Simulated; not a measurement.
The calculation used an electronic-structure code, DFT PBE, scalar-relativistic, plane waves, PAW. All cells share a 420 eV cutoff and Γ-centred k meshes spaced at most about 0.3 Å⁻¹ (about 0.25 or finer for metals, 2π included). No spin polarisation.

All energies are static (0 K, no zero-point motion).

Question: Which of these relaxed structures of Sn2TeAs2 is the lowest in energy?
A.

```
CELL_PARAMETERS angstrom
4.07640 0.00000 0.00000
-2.03820 3.53026 0.00000
0.00000 0.00000 9.38854
ATOMIC_POSITIONS crystal
Sn 0.66667 0.33333 0.77538
Sn 0.33333 0.66667 0.22462
Te 0.00000 0.00000 0.00000
As 0.66667 0.33333 0.40999
As 0.33333 0.66667 0.59001
```

B.

```
CELL_PARAMETERS angstrom
4.09130 0.00000 0.00000
-2.04565 3.54317 0.00000
0.00000 0.00000 9.17526
ATOMIC_POSITIONS crystal
Sn 0.00000 0.00000 0.20014
Sn 0.33333 0.66667 0.82282
Te 0.00000 0.00000 0.61867
As 0.33333 0.66667 0.35740
As 0.66667 0.33333 0.00098
```

C.

```
CELL_PARAMETERS angstrom
3.72997 0.00000 0.00000
0.00000 3.72997 0.00000
0.00000 0.00000 10.74103
ATOMIC_POSITIONS crystal
Sn 0.50000 0.50000 0.40117
Sn 0.00000 0.00000 0.90502
Te 0.00000 0.00000 0.25314
As 0.00000 0.00000 0.64719
As 0.50000 0.50000 0.73648
```

Answer: B. The next of these, A, lies 19 meV/atom higher. Forms: B P3m1; A P-3m1; C P4mm. Counting As or Te atoms around Sn (for each partner element, those within 1.25 times its shortest distance or 1.15 times the sum of covalent radii, where it is the nearest in units of that sum or under 1.3; a plus sign parts groups by distance over the sum of covalent radii; a slash parts the counts of unlike sites): B has Sn 6; A has Sn 6+1; C has Sn 4/1+4. All come from invented guesses. The lowest form computed isn't among them: it has space group Amm2 (No. 38), 29.0 Å³/atom and lies 22 meV/atom below the best shown.

The k mesh leaves some 4 meV/atom of noise in the energy of each metallic cell. Weakly bound directions are ill-defined at this level, which has no dispersion term (P3m1, P4mm), and this can change margins and order among such cells. These runs have no spin–orbit coupling, which can matter for Te. Cells relaxed within their symmetry can be saddle points. Some candidate types were left out of the draw beforehand, so a known form may be missing.
